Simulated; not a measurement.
Level of theory: DFT PBE, scalar-relativistic, plane waves, PAW. All cells share a 420 eV cutoff and Γ-centred k meshes spaced at most about 0.3 Å⁻¹ (about 0.25 or finer for metals, 2π included). No spin polarisation in the final relaxations.

All energies are static (0 K, no zero-point motion).

Two forms of Zr₂TiN₃ were relaxed alike.

A.

Space group P6_3/mmc (No. 194). a = 3.115 Å, b = 3.115 Å, c = 16.144 Å, α = 90.00°, β = 90.00°, γ = 120.00°
```csv
atom,site,symmetry,x,y,z
Zr,4f,3m.,0.3333,0.6667,0.9138
Ti,2c,-6m2,0.3333,0.6667,0.2500
N,4e,3m.,0.0000,0.0000,0.8280
N,2a,-3m.,0.0000,0.0000,0.5000
```

B.

Space group I4/mmm (No. 139). a = 3.187 Å, b = 3.187 Å, c = 13.488 Å, α = 90.00°, β = 90.00°, γ = 90.00°
```tsv
atom	site	symmetry	x	y	z
Zr	4e	4mm	0.5000	0.5000	0.1609
Ti	2a	4/mmm	0.0000	0.0000	0.0000
N	4e	4mm	0.5000	0.5000	0.3359
N	2b	4/mmm	0.5000	0.5000	0.0000
```

**Question.** Which form is favoured at zero pressure, and by what margin per atom?

**Answer.** B is lower, by 71 meV/atom. A has space group P6_3/mmc (No. 194), 11.3 Å³/atom and no gap on its mesh; B has Zr and Ti ordered on rock salt sites, space group I4/mmm (No. 139), 11.4 Å³/atom and no gap. In A, Zr has 6 N at 2.27 Å, 6 Zr at 3.12 Å and 3 Ti at 3.20 Å; around Ti lie 6 N at 2.20 Å, 6 Ti at 3.12 Å and 6 Zr at 3.20 Å; N on a site of symmetry 3m is surrounded by 3 Ti at 2.20 Å, 3 Zr at 2.27 Å, 1 N at 2.52 Å and 1 N at 2.78 Å; 1 more site not described. In B, around Zr lie 6 N at 2.17–2.36 Å, 4 Ti at 3.13 Å and 8 Zr at 3.19–3.29 Å; Ti is surrounded by 6 N at 2.21–2.25 Å and 8 Zr at 3.13 Å; around N on a site of symmetry 4mm lie 1 Ti at 2.21 Å and 5 Zr at 2.25–2.36 Å; 1 more site not described. Both come from invented guesses.

Cells relaxed within their symmetry can be saddle points.

Cost: of two of the runs behind this (PBE cell relaxation; inputs of 6 to 12 atoms), the shorter needed 1.8 min of wall time and the longer 2.8 min, on one thread of Intel Xeon at 2.6 GHz (Ice Lake). Launch command: `dft run input.yaml --threads 1 --pin off --max-ram 2560MiB --backend cpu --events-out ev --progress --plain --runs-dir out`. The hosts were shared, and the program was a development build.
